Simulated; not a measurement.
# LaNi2Si2 (ThCr2Si2 type): response to moved atoms and strain, part 2 of 2

How does LaNi2Si2 (ThCr2Si2 type) push back when it is distorted? Each run changes the relaxed cell in one way.

DFT PBE, scalar-relativistic, plane waves, PAW. Earlier steps stand in the parts before.

**6. All atoms moved at random (σ = 0.15 Å), cell strained at random (1 %)**

Input file input.yaml:

```yaml
crystal:
  lattice:
    - [-2.0826014198, 2.0680405656, 4.8644479007]
    - [2.0519456534, -2.0801680078, 4.8565721358]
    - [2.0416654297, 2.0392320177, -4.8696028668]
  atoms:
    - { symbol: La, position: [-0.0081735816, -0.0296768329, -0.0253331191] }
    - { symbol: Ni, position: [0.7194839794, 0.2020188162, 0.3952454318], spin: 0.05 }
    - { symbol: Ni, position: [0.2817573179, 0.7767913116, 0.5811621127], spin: 0.05 }
    - { symbol: Si, position: [0.3924216842, 0.3905268152, 0.0316965092] }
    - { symbol: Si, position: [0.6145106001, 0.6603398899, 0.0172290655] }
basis:
  ecutwfc: 420
  ecutrho_ratio: 4
kpoints:
  mp_grid: { grid: [10, 10, 10] }
hamiltonian:
  xc: pbe
scf:
  occupations: { method: gaussian, width: 0.05 }
output:
  forces: true
  stress: true
  eigenvalues: true
  populations: true
magnetization:
  spin_polarized: true
```

On the command line:

```
$ dft run input.yaml --threads 4 --pin off --max-ram 8192MiB --backend cpu --events-out ev --progress --plain --runs-dir out
```

Log, shortened:

```text
Warning: RAYON_NUM_THREADS=4 ignored (pool sized by the plan → 4); use --threads N
La: projections on atomic orbitals take those of the free atom [Kr 4d10] 4f0 5s2 5p6 5d1 6s2, of charge +0.00 (hamiltonian.pseudopotentials.projection_atoms); the dataset's partial waves leave at most 1.9e-5 of an orbital's norm unspanned inside its sphere
[...]
Pseudopotentials: kind: paw
Pseudopotential: La, paw, valence charge 11, recommended cutoff 420 eV (normal), La.paw
Pseudopotential: Ni, paw, valence charge 18, recommended cutoff 420 eV (normal), Ni.paw
Pseudopotential: Si, paw, valence charge 4, recommended cutoff 420 eV (normal), Si.paw
Functional definition: PBE
[...]
Crystal: 5 atoms, lattice volume = 81.713 Å³
Basis set: ecut = 420 eV, 1621 PW (Γ), exchange–correlation on 80×80×80 points (8 copies of the dense FFT grid, shifted against one another)
Bands: 34, of which v1, the nominal top of the filled ones, is band 28 counted from 1 (27 counted from 0)
Symmetry: 1 space group operations
[...]
WARN: the starting moments were not kept: the SCF closed with an absolute magnetisation of 2.6e-6 μB, where they sum to 0.1 μB in size (2 sites). That is at most 0.1 of that sum. Measured as dr2_m measures the in/out step, that magnetisation stands 4.6e-12 eV from none, at or under the [...]
Free energy (F): -19203.953621 eV
[...]
E sigma→0 (E₀):  -19203.951576 eV
Entropy (-TS):   -0.004090 eV (-0.818 meV/atom)
Fermi energy:    13.137895 eV
[...]
--- Forces (eV/Å), atoms counted from 1 ---
  atom   1  La     1.09748681     0.24698503     0.45979328
  atom   2  Ni     2.36008153     2.35137061    -0.07847881
  atom   3  Ni    -1.09572095    -2.60247669     0.94550699
  atom   4  Si    -0.13276022    -1.89560324    -0.42564676
  atom   5  Si    -2.22912834     1.89969284    -0.90116248
[...]
--- Stress (GPa, compression-positive) ---
        8.308272       2.758923       4.403775
        2.758923      10.573939      -4.361344
        4.403775      -4.361344       5.053769
  P = ⅓ Tr σ = 7.9787 GPa (79.787 kbar)
--- Band table (eV; the first three rows and the last of 1008) ---
[...]
--- Löwdin populations: 5 sites ---
  site symbol       q [e]    m [muB]
     0     La     11.0314    -0.0000
     1     Ni     17.4841    -0.0000
     2     Ni     17.4745    -0.0000
     3     Si      4.2966    -0.0000
     4     Si      4.2673    -0.0000
  spilling = 0.008111 (of n_electrons = 55.000000)
```

It took 3 min on 4 threads of Arm Neoverse V1, shared host; peak memory 2 GiB.

This gives: volume 16.343 Å³/atom, pressure 7.98 GPa, no gap, no moment left.

Forces on the atoms, as numbers:

| atom | x (eV/Å) | y (eV/Å) | z (eV/Å) |
| --- | --- | --- | --- |
| La1 | 1.097 | 0.247 | 0.460 |
| Ni2 | 2.360 | 2.351 | -0.078 |
| Ni3 | -1.096 | -2.602 | 0.946 |
| Si4 | -0.133 | -1.896 | -0.426 |
| Si5 | -2.229 | 1.900 | -0.901 |

**7. All atoms moved at random (σ = 0.1 Å), cell strained at random (1 %)**

Input file input.yaml:

```yaml
crystal:
  lattice:
    - [-2.0224902255, 1.9350511618, 4.8103256136]
    - [2.0456539257, -2.1426156658, 4.9084003814]
    - [2.0761678993, 2.1962933396, -4.8985542747]
  atoms:
    - { symbol: La, position: [-0.0411089003, 0.0178775703, -0.0417963305] }
    - { symbol: Ni, position: [0.7912519967, 0.2749757952, 0.5589740478], spin: 0.05 }
    - { symbol: Ni, position: [0.2368045964, 0.7219455826, 0.463945737], spin: 0.05 }
    - { symbol: Si, position: [0.3582916815, 0.3420911284, -0.0182880339] }
    - { symbol: Si, position: [0.6547606256, 0.6431099234, 0.0371645796] }
basis:
  ecutwfc: 420
  ecutrho_ratio: 4
kpoints:
  mp_grid: { grid: [10, 10, 10] }
hamiltonian:
  xc: pbe
scf:
  occupations: { method: gaussian, width: 0.05 }
output:
  forces: true
  stress: true
  eigenvalues: true
  populations: true
magnetization:
  spin_polarized: true
```

On the command line:

```
$ dft run input.yaml --threads 4 --pin off --max-ram 8192MiB --backend cpu --events-out ev --progress --plain --runs-dir out
```

Log, shortened:

```text
Warning: RAYON_NUM_THREADS=4 ignored (pool sized by the plan → 4); use --threads N
La: projections on atomic orbitals take those of the free atom [Kr 4d10] 4f0 5s2 5p6 5d1 6s2, of charge +0.00 (hamiltonian.pseudopotentials.projection_atoms); the dataset's partial waves leave at most 1.9e-5 of an orbital's norm unspanned inside its sphere
[...]
[... 5 set-up lines as earlier in the session ...]
[...]
Crystal: 5 atoms, lattice volume = 82.696 Å³
Basis set: ecut = 420 eV, 1615 PW (Γ), exchange–correlation on 80×80×80 points (8 copies of the dense FFT grid, shifted against one another)
Bands: 34, of which v1, the nominal top of the filled ones, is band 28 counted from 1 (27 counted from 0)
[... 1 set-up line as earlier in the session ...]
[...]
WARN: the starting moments were not kept: the SCF closed with an absolute magnetisation of 6.3e-7 μB, where they sum to 0.1 μB in size (2 sites). That is at most 0.1 of that sum. Measured as dr2_m measures the in/out step, that magnetisation stands 2.2e-13 eV from none, at or under the [...]
Free energy (F): -19204.455393 eV
[...]
E sigma→0 (E₀):  -19204.452611 eV
Entropy (-TS):   -0.005564 eV (-1.113 meV/atom)
Fermi energy:    13.009536 eV
[...]
--- Forces (eV/Å), atoms counted from 1 ---
  atom   1  La    -0.42349142     1.73224789    -0.80652091
  atom   2  Ni    -0.09875348    -1.75421867    -0.56511189
  atom   3  Ni     0.30034988     0.80000866     0.31656897
  atom   4  Si     0.12999555     1.08641061     0.81023165
  atom   5  Si     0.09188091    -1.86450454     0.24481850
[...]
--- Stress (GPa, compression-positive) ---
        2.549410      -1.564486      -1.522574
       -1.564487       5.139375       5.857244
       -1.522574       5.857244       2.769121
  P = ⅓ Tr σ = 3.4860 GPa (34.860 kbar)
--- Band table (eV; the first three rows and the last of 1008) ---
[...]
--- Löwdin populations: 5 sites ---
  site symbol       q [e]    m [muB]
     0     La     11.0111     0.0000
     1     Ni     17.4717     0.0000
     2     Ni     17.4703     0.0000
     3     Si      4.3101     0.0000
     4     Si      4.2863     0.0000
  spilling = 0.008190 (of n_electrons = 55.000000)
```

Wall time 3.1 min (4 threads of Arm Neoverse V1, shared host); peak memory 2 GiB.

In short: volume 16.539 Å³/atom, pressure 3.49 GPa, metallic, no moment left.

Forces on the atoms, as numbers:

```
atom  x (eV/Å)  y (eV/Å)  z (eV/Å)
 La1    -0.423     1.732    -0.807
 Ni2    -0.099    -1.754    -0.565
 Ni3     0.300     0.800     0.317
 Si4     0.130     1.086     0.810
 Si5     0.092    -1.865     0.245
```

**8. The distortions side by side**

This closing draws on all 2 parts.

| change | change of free energy (meV/atom) | largest force (eV/Å) | largest change of stress (GPa) |
| --- | --- | --- | --- |
| atom 5 (Si) moved 0.02 Å along y | 0.35 | 0.173 | 0.08 |
| atom 1 (La) moved 0.05 Å along y | 1.72 | 0.343 | 0.08 |
| strain e5 = +0.02, atoms carried along | 1.87 | 0.084 | 1.82 |
| strain e1 = +0.03, atoms carried along | 9.66 | 0.101 | 6.10 |
| all atoms moved at random (σ = 0.15 Å), cell strained at random (1 %) | 218.40 | 3.332 | 10.55 |
| all atoms moved at random (σ = 0.1 Å), cell strained at random (1 %) | 118.05 | 1.957 | 5.86 |

Moving atom 5 by 0.02 Å meets a restoring force of 0.173 eV/Å along the move, a force constant of about 8.7 eV/Å². Moving atom 1 by 0.05 Å meets a restoring force of 0.343 eV/Å along the move, a force constant of about 6.9 eV/Å². The strain e5 = +0.02 changes that stress component by -1.82 GPa (compression positive), a ratio of 91 GPa; that is a secant over a finite strain with the atoms carried along, not the elastic constant. The strain e1 = +0.03 changes that stress component by -6.10 GPa (compression positive), a ratio of 203 GPa; that is a secant over a finite strain with the atoms carried along, not the elastic constant. No change lowers the energy by more than 0.5 meV/atom; other distortions weren't tried. A run loses the moments it was seeded with; other starts can end magnetic.
